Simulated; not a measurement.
Computed with an electronic-structure code, DFT PBE, scalar-relativistic, plane waves, PAW. All cells share a 420 eV cutoff and Γ-centred k meshes spaced about 0.3 Å⁻¹ or finer (0.25 for metals, 2π included). Collinear spin where magnetic atoms keep a moment.

These are static total energies at zero pressure.

Two forms of Si₃IrRu were relaxed alike.

A. (no moments)

```yaml
crystal:
  lattice:
    - [3.97909, 0.00000, 0.00000]
    - [-1.98954, 3.44599, 0.00000]
    - [0.00000, 0.00000, 5.29373]
  atoms:
    - { symbol: Si, position: [0.33333, 0.66667, 0.97147] }
    - { symbol: Si, position: [0.00000, 0.00000, 0.37081] }
    - { symbol: Si, position: [0.66667, 0.33333, 0.63748] }
    - { symbol: Ru, position: [0.00000, 0.00000, 0.83619] }
    - { symbol: Ir, position: [0.66667, 0.33333, 0.18406] }
```

B. (ferromagnetic moments up to 0.2 μB)

```yaml
crystal:
  lattice:
    - [-1.60709, 1.60709, 6.55819]
    - [1.60709, -1.60709, 6.55819]
    - [1.60709, 1.60709, -6.55819]
  atoms:
    - { symbol: Si, position: [0.80404, 0.80404, 0.00000] }
    - { symbol: Si, position: [0.00097, 0.00097, 0.00000] }
    - { symbol: Si, position: [0.19586, 0.19586, 0.00000] }
    - { symbol: Ru, position: [0.61445, 0.61445, 0.00000] }
    - { symbol: Ir, position: [0.38468, 0.38468, 0.00000] }
```

**Question.** Which would you expect to be lower, and how large is the difference?

**Answer.** A is lower, by 167 meV/atom. A has space group P3m1 (No. 156), 14.5 Å³/atom and no gap on its mesh; B has space group I4mm (No. 107), 13.6 Å³/atom and no gap. Counting Si atoms around Ir and Ru (those within 1.25 times the shortest such distance or 1.15 times the sum of covalent radii, 1.27 where that leaves under three; a plus sign parts nearer from farther groups), A has Ru 7+1, Ir 7+1 and B has Ru 9, Ir 5+4. Their magnetic states differ too. The lower one is the more open, so pressure narrows the difference. In A, around Si on its first site lie 3 Ru at 2.41 Å, 3 Ir at 2.56 Å, 3 Si at 2.90 Å and 3 Si at 3.12 Å; around Ru lie 7 Si at 2.41–2.53 Å, 1 Si at 2.83 Å and 3 Ir at 2.94 Å; Ir has 7 Si at 2.40–2.56 Å, 1 Si at 2.89 Å and 3 Ru at 2.94 Å; 2 more sites not described. In B, Si on its first site is surrounded by 1 Ru at 2.49 Å, 4 Ir at 2.51 Å, 5 Si at 2.58–2.68 Å and 4 Si at 3.21 Å; around Ru lie 5 Si at 2.49–2.51 Å, 4 Si at 2.72 Å, 1 Ir at 3.01 Å and 4 Ru at 3.21 Å; Ir has 5 Si at 2.48–2.51 Å, 4 Si at 2.74 Å, 1 Ru at 3.01 Å and 4 Ir at 3.21 Å; 2 more sites not described. Both come from trial cells of a structure search.

These runs have no spin–orbit coupling, which can matter for Ir. Another magnetic order may lie lower. Trial moments fell under 0.15 μB along the way in P3m1; another start might hold them. With atoms moved at random, A came back. B had no clear such test and can be a saddle point.

Wall times, where recorded: PBE single point (5 atoms), 15 s on one thread; PBE phonon run, 5 min on 3 threads; PBE cell relaxation (2 runs, 5 atoms), 77 s to 14 min each on one thread. They ran on AMD EPYC 7R43 (Zen 3). Launch command of the longest: `dft run input.yaml --threads 1 --pin off --max-ram 2560MiB --backend cpu --events-out ev --progress --plain --runs-dir out`. Each time covers all that its run computed. The hosts were shared, and the program was a development build.
